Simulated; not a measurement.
An input:

```yaml
crystal:
  lattice:
    - [3.484153664, 0.0, 0.0]
    - [-1.742076832, 3.0173655837, 0.0]
    - [0.0, 0.0, 5.5867162136]
  atoms:
    - { symbol: Gd, position: [0.3333333333, 0.6666666667, 0.25], spin: 7.214 }
    - { symbol: Gd, position: [0.6666666667, 0.3333333333, 0.75], spin: 7.214 }
hamiltonian:
  xc: lda
  pseudopotentials:
    kind: paw
    paw:
      Gd: "pseudopotentials/Gd.paw"
basis:
  ecutwfc: 420
  fft_grid_basis: typed
kpoints:
  mp_grid: { grid: [10, 10, 6], shift: [0, 0, 0] }
magnetization:
  spin_polarized: true
scf:
  occupations: { method: fermi_dirac, width: 1.0 }
  lower_state_search: "off"
output:
  stress: true
```

and its output:

```
Warning: the record states the generating functional pbe (its physics header spells it `PBE`), which answers neither for hamiltonian.xc's functional nor for the lda family's — results may be inconsistent (PPs are generated against a specific XC)
band count auto-derived: 43, from the close of a first SCF at 31 (N_el = 36.0; filled up to band 18; 31 by the electrons, moments and atoms)
Engine: dft, aarch64-unknown-linux-gnu
Pseudopotentials: kind: paw
Pseudopotential: Gd, paw, valence charge 18, recommended cutoff 420 eV (normal) 
Functional definition: SPW92
  exchange = slater_x
  correlation = pw_c
Crystal: 2 atoms, lattice volume = 58.733 Å³
Basis set: ecut = 420 eV, 1117 PW (Γ)
Bands: 31, of which v1, the nominal top of the filled ones, is band 18 counted from 1 (17 counted from 0)
Symmetry: 24 space group operations
Space group: P63/mmc (ITA 194), of the structure as read, at distance tolerance 3.9e-5 Å
Magnetic group: BNS 194.263 (UNI 1493), of the structure as read, at distance tolerance 3.9e-5 Å
k-points: 56 of 600
Non-local potential: Gd, projectors of the file, l = 0: 3, l = 1: 2, l = 2: 2, l = 3: 3
PAW form: soft (Blöchl's): semilocal exchange-correlation on the pseudo side does not see the compensation charge
PAW frozen core: Gd, regenerated for the run's functional, and the local potential with it (the file was generated under x = pbe(κ = 0.804, μ = 0.2195149727645171), c = pbe(β = 0.06672455060314922))
PAW one-centre angular grid: Gd, 590 points (default); XC on 64 Gauss nodes
Initial density: superposition of atomic densities (chi_scale 0.1, normalization cell)
Starting moments: Σ|m| = 14.428 μB on 2 of 2 sites
Initial wavefunctions: pseudopotential atomic-orbital guess
Functional: x = slater, c = lda
iter 1 solved again at ethr=1.23e-3 eV; its pass at ethr=3.10e-3 eV (dr2=4.43e-1 eV) is discarded
SCF iter   1: F=—  HF=-18258.329248 eV  |F-HF|=—  |Δ(HF+E_count)|=         —  Δρ=1.30e-1 (↑1.10e-1 ↓1.30e-1)  dr2=4.41e-1  dr2_m=7.63e0  M=11.014 μB ∫|m|=11.014 μB  β_m=0.30  ethr=1.23e-3  ⟨swp⟩=1.0  Hψ=15898  notcnv=0
spin=Collinear: Kerker preconditioning applied to the charge; magnetization (m = ρ↑ − ρ↓) channel mixes plain (no charge-response kernel on spin).
SCF iter   2: F=—  HF=-18259.725845 eV  |F-HF|=—  |Δ(HF+E_count)|=    1.40e0  Δρ=9.74e-2 (↑9.74e-2 ↓7.77e-2)  dr2=5.83e-1  dr2_m=4.03e0  M=10.610 μB ∫|m|=10.610 μB  β_m=0.30  ethr=1.23e-3  ⟨swp⟩=2.0  Hψ=5541  notcnv=0
SCF iter   3: F=—  HF=-18260.407751 eV  |F-HF|=—  |Δ(HF+E_count)|=   6.82e-1  Δρ=6.74e-2 (↑6.05e-2 ↓6.74e-2)  dr2=5.07e-2  dr2_m=2.19e0  M=10.514 μB ∫|m|=10.514 μB  β_m=0.30  ethr=1.23e-3  ⟨swp⟩=1.5  Hψ=4813  notcnv=0
SCF iter   4: F=—  HF=-18260.788174 eV  |F-HF|=—  |Δ(HF+E_count)|=   3.80e-1  Δρ=5.06e-2 (↑4.27e-2 ↓5.06e-2)  dr2=8.05e-2  dr2_m=1.16e0  M=10.365 μB ∫|m|=10.365 μB  β_m=0.30  ethr=1.41e-4  ⟨swp⟩=2.2  Hψ=6515  notcnv=0
...
SCF iter   4: F=—  HF=-18261.285638 eV  |F-HF|=—  |Δ(HF+E_count)|=   6.22e-8  Δρ=6.66e-5 (↑5.57e-5 ↓6.66e-5)  dr2=2.38e-6  dr2_m=1.17e-6  M=9.767 μB ∫|m|=9.767 μB  β_m=0.24  ethr=1.17e-8  ⟨swp⟩=1.0  Hψ=4816  notcnv=0
SCF iter   5: F=—  HF=-18261.285638 eV  |F-HF|=—  |Δ(HF+E_count)|=   1.41e-8  Δρ=3.59e-5 (↑3.16e-5 ↓3.59e-5)  dr2=4.18e-7  dr2_m=5.01e-7  M=9.768 μB ∫|m|=9.768 μB  β_m=0.38  ethr=6.61e-9  ⟨swp⟩=1.0  Hψ=4816  notcnv=0
SCF iter   6: F=-18261.285638 eV  HF=-18261.285638 eV  |F-HF|=7.93e-9  |Δ(HF+E_count)|=   1.45e-7  Δρ=6.78e-6 (↑5.44e-6 ↓6.78e-6)  dr2=3.90e-8  dr2_m=9.55e-9  M=9.771 μB ∫|m|=9.771 μB  ethr=2.78e-10  ⟨swp⟩=3.6  Hψ=18353  notcnv=0
SCF 2 converged in 6 iterations: F = -18261.285638 eV  dr2 = 3.90e-8
SCF converged after 23 iterations (17 of them on 31 bands)
Magnetization: 9.7708 μB (22.8854 up, 13.1146 down)
Absolute magnetization: 9.7708 μB (∫|ρ↑−ρ↓|, with the PAW one-centre terms)
Spin contamination: 0.2259 ħ² per cell (⟨S²⟩ above its minimum at these occupations)
Per-site moments (μB) at R_I (Å): [(4.781695228380602, 1.4199405099379734), (4.781695228380601, 1.4199405099379734)]
Free energy (F): -18261.285638 eV
Harris-Foulkes:  -18261.285638 eV  (|F-HF|=7.93e-9)
Internal energy: -18242.410059 eV  (E = F + TS)
E sigma→0 (E₀):  -18251.847849 eV
Entropy (-TS):   -18.875579 eV (-9437.789 meV/atom)
Fermi energy:    13.375848 eV
--- Per-component energies (eV) ---
  E_band       = 49.701878
  E_kinetic    = 804.919027
  E_local      = -4045.940477  (includes V_loc(G=0)·N_el)
  E_nonlocal   = 625.428241
  E_hartree    = 1698.128890
  E_xc         = -456.887500
  E_vxc        = -497.785806  (∫ρ·V_xc dr)
  E_paw        = -12503.328572  (= ΣΔE_a)
  E_vpaw       = -233.188735  (= ΣTr[D̂ρ^β])
  E_aug_tail   = 0.000000  (compensation charges beyond the density's cutoff)
  E_ewald      = -4367.287735
  E_core_change = 2.558066  (= ΣΔE_core)
  E_smearing   = -18.875579  (= −TS)
  E_closure    = 0.000000  (closes the sum)
  Σ components = -18261.285638   (vs F -18261.285638, Δ=0.00e0)
--- Stress (GPa, compression-positive) ---
        6.975566       0.000000       0.000000
        0.000000       6.975566       0.000000
        0.000000       0.000000       7.807068
  P = ⅓ Tr σ = 7.2527 GPa (72.527 kbar)
--- Band table (eV; the first three rows and the last of 112) ---
  k-point 0 ↑: bands = ["-29.8407", "-29.7138", "-8.1999", "-7.2099", "-7.2099", "-7.0491", "-7.0491", "-7.0189", "8.7262", "11.1937", "11.3494", "11.3711", "11.4751", "11.4751", "11.5119", "11.5119", "11.5224", "11.5224", "11.5406", "11.5431", "11.6155", "11.6155", "11.6595", "11.6682", "15.5214", "15.5214", "15.6204", "15.6927", "16.2920", "16.2920", "17.0395", "17.0395", "19.5257", "19.5257", "22.8457", "23.4565", "25.0046", "26.7786", "28.8708", "29.5857", "29.5857", "29.8725", "29.8725"]
  k-point 1 ↑: bands = ["-29.8323", "-29.7224", "-8.1282", "-7.1993", "-7.1993", "-7.1069", "-7.0600", "-7.0600", "8.9570", "11.1749", "11.3339", "11.3952", "11.4583", "11.4583", "11.4912", "11.5014", "11.5014", "11.5418", "11.5418", "11.5532", "11.6318", "11.6318", "11.6601", "11.6676", "15.2772", "15.4112", "15.4112", "15.5069", "16.1112", "16.1112", "17.3980", "17.3980", "19.6106", "19.6106", "23.1232", "23.4992", "25.7603", "25.9906", "28.0804", "28.0804", "30.2711", "31.1788", "31.1788"]
  k-point 2 ↑: bands = ["-29.8093", "-29.7459", "-7.9276", "-7.3396", "-7.1701", "-7.1701", "-7.0898", "-7.0898", "9.5843", "11.0119", "11.3203", "11.3777", "11.4342", "11.4457", "11.4457", "11.4696", "11.4696", "11.5207", "11.5893", "11.5893", "11.6451", "11.6451", "11.6617", "11.6660", "14.7598", "15.0770", "15.3205", "15.3205", "15.7421", "15.7421", "18.1840", "18.1840", "19.5582", "19.5582", "23.0327", "24.2912", "25.3143", "27.3900", "27.3900", "27.6740", "29.2658", "29.2658", "30.8736"]
  k-point 55 ↓: bands = ["-27.7182", "-27.7182", "-6.5671", "-6.5671", "-6.2265", "-6.2265", "-5.7133", "-5.7133", "13.1001", "13.1001", "13.7674", "13.7674", "14.4728", "14.4728", "14.6249", "14.6249", "14.6738", "14.6738", "14.8102", "14.8102", "14.9146", "14.9146", "15.0025", "15.0025", "15.1640", "15.1640", "15.5419", "15.5419", "17.5561", "17.5561", "20.3758", "20.3758", "23.0388", "23.0388", "24.2463", "24.2463", "26.0925", "26.0925", "28.4643", "28.4643", "30.2019", "30.2019", "32.2774"]
```

Launched by

```sh
dft run input.yaml --threads 2 --pin off --max-ram 5120MiB --backend cpu --events-out ev --progress --plain --runs-dir out
```

On 2 threads of Arm Neoverse V1 (shared host) this took about 17 s of wall time and 33 s of CPU time, with 0.44 GiB at the peak.

With an open f shell the SCF can settle in more than one state.
